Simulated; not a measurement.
## Formation energy of BiF3-type LuH₃

Method: PBEsol, scalar-relativistic; no spin polarisation; PAW, 420 eV, Γ-centred 10×10×10 mesh, 0.05 eV Gaussian smearing. The datasets are the program's generated set soft_2.

The cell came from substitution into a structure type; whether the compound takes it is for experiment to say.

It takes space group Fm-3m (No. 225, cubic). The conventional cell has a = 4.938 Å, b = 4.938 Å, c = 4.938 Å, α = 90.00°, β = 90.00°, γ = 90.00°. Lu (site symmetry m-3m) is surrounded by 8 H at 2.14 Å. H (site symmetry m-3m) is surrounded by 8 H at 2.14 Å. H (site symmetry -43m) is surrounded by 4 Lu at 2.14 Å and 4 H at 2.14 Å. (Shells end 15 % past the nearest neighbour.)

The elements were computed in their standard states (gases as isolated molecules) with the same datasets, cutoff and functional. Absolute energies hang on the potentials; compare differences alone.

Energy of the relaxed cell (4 atoms, smearing extrapolated to zero): -14660.662 eV. Elements, in eV/atom: Lu -14611.485, H -15.609.

Problem. What is the formation energy?

Solution. [-14660.662 − (1 × -14611.485 + 3 × -15.609)] / 4 = -0.59 eV/atom, or -57 kJ per mole of atoms.

The value is for 0 K, without zero-point energy and without any correction for the binding of gas molecules. A negative value shows stability against the elements alone, not against other compounds or structures.

Formal charges Lu³⁺, H⁻ balance and leave closed shells on every ion, yet the run finds no gap: the anions' valence bands overlap the cations' empty bands by 0.4 eV on the mesh. Semilocal functionals make gaps too small, by up to about 1 eV in such compounds, so the real crystal may have a narrow gap or be a semimetal.

For elements this heavy, spin–orbit coupling would shift levels and gaps; it isn't included here.

Timing: the PBEsol single point behind this (4 atoms in its input) needed 2.5 s of wall time on 4 threads (processor not recorded). Launch command: `dft run input.yaml --threads 4 --pin off --max-ram 4096MiB --backend cpu --events-out ev --progress --plain --runs-dir out`. The program was a development build.
